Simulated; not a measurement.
All numbers below come from DFT PBE, scalar-relativistic, plane waves, PAW. Cutoff 420 eV, Γ-centred meshes of about 0.25 Å⁻¹ or finer for metals and 0.3 Å⁻¹ for insulators (2π included), Gaussian smearing. No spin polarisation.

These are static total energies at zero pressure.

Two relaxed structures of Sc2BSb3:

1.

```
CELL_PARAMETERS angstrom
7.75037 -3.01090 0.00000
7.75037 3.01090 0.00000
0.00000 0.00000 5.95017
ATOMIC_POSITIONS crystal
Sc 0.93557 0.43332 0.42368
Sc 0.43332 0.93557 0.92368
Sc 0.06443 0.56668 0.92368
Sc 0.56668 0.06443 0.42368
B 0.14667 0.85333 0.55041
B 0.85333 0.14667 0.05041
Sb 0.13105 0.60294 0.41846
Sb 0.39705 0.86895 0.41846
Sb 0.78372 0.21629 0.43231
Sb 0.60294 0.13105 0.91846
Sb 0.86895 0.39705 0.91846
Sb 0.21629 0.78372 0.93231
```

2.

```
CELL_PARAMETERS angstrom
3.71622 0.00000 0.00000
0.00000 3.71622 0.00000
0.00000 0.00000 9.03124
ATOMIC_POSITIONS crystal
Sc 0.00000 0.50000 0.75644
Sc 0.50000 0.00000 0.24356
B 0.00000 0.00000 0.00000
Sb 0.50000 0.50000 0.00000
Sb 0.00000 0.50000 0.39877
Sb 0.50000 0.00000 0.60123
```

Task: Which form is favoured at zero pressure, and by what margin per atom?

Result: Cell 1 is lower, by 55 meV/atom. Cell 1 has Sc and B ordered on rock salt sites, space group Cmc2_1 (No. 36), 23.1 Å³/atom and no gap on its mesh; cell 2 has space group P-4m2 (No. 115), 20.8 Å³/atom and no gap. The shortest distance is 2.30 Å (B–Sb) in cell 1 and 2.63 Å (B–Sb) in cell 2. The lower one is the more open, so pressure narrows the difference. In cell 1, around Sc lie 2 Sb at 2.83–2.87 Å and 4 Sb at 3.04–3.19 Å; B has 4 Sb at 2.30–2.32 Å; Sb on a site of symmetry 1 is surrounded by 1 B at 2.32 Å, 1 Sc at 2.83 Å and 4 Sc at 3.04–3.19 Å; 1 more site not described. In cell 2, Sc is surrounded by 2 B at 2.88 Å, 6 Sb at 2.88–2.98 Å, 1 Sb at 3.23 Å and 4 Sc at 3.72 Å; around B lie 4 Sb at 2.63 Å and 4 Sc at 2.88 Å; around Sb on a site of symmetry -4m2 lie 4 B at 2.63 Å and 4 Sc at 2.88 Å; 1 more site not described. Both come from trial cells of a structure search, whose lowest cell (P3m1, 23.0 Å³/atom) lies 62 meV/atom below the lower of the two.

Spin–orbit coupling, which can matter for Sb, is left out. The zero gap of Cmc2_1 may come from the functional, which often closes small gaps, or the cell may be a true semimetal. Trial moments fell under 0.15 μB along the way in Cmc2_1 and P-4m2; another start might hold them. With atoms moved at random, cell 1 came back. Cell 2 had no clear such test and can be a saddle point. Some structure types and database cells were kept out of the candidates from the start, so a known form may be missing.

Wall-clock times with 6 to 12 atoms in the input, where recorded: PBE single point (2 runs), 9 to 90 s each; PBE cell relaxation (3 runs), 45 s to 15 min each. They ran on one thread of AMD EPYC 9R45 (Zen 5). Launch command: `dft run input.yaml --threads 1 --pin off --max-ram 2560MiB --backend cpu --events-out ev --progress --plain --runs-dir out`. Each time covers all that its run computed. The hosts were shared, so the times are rough. The program was a development build.
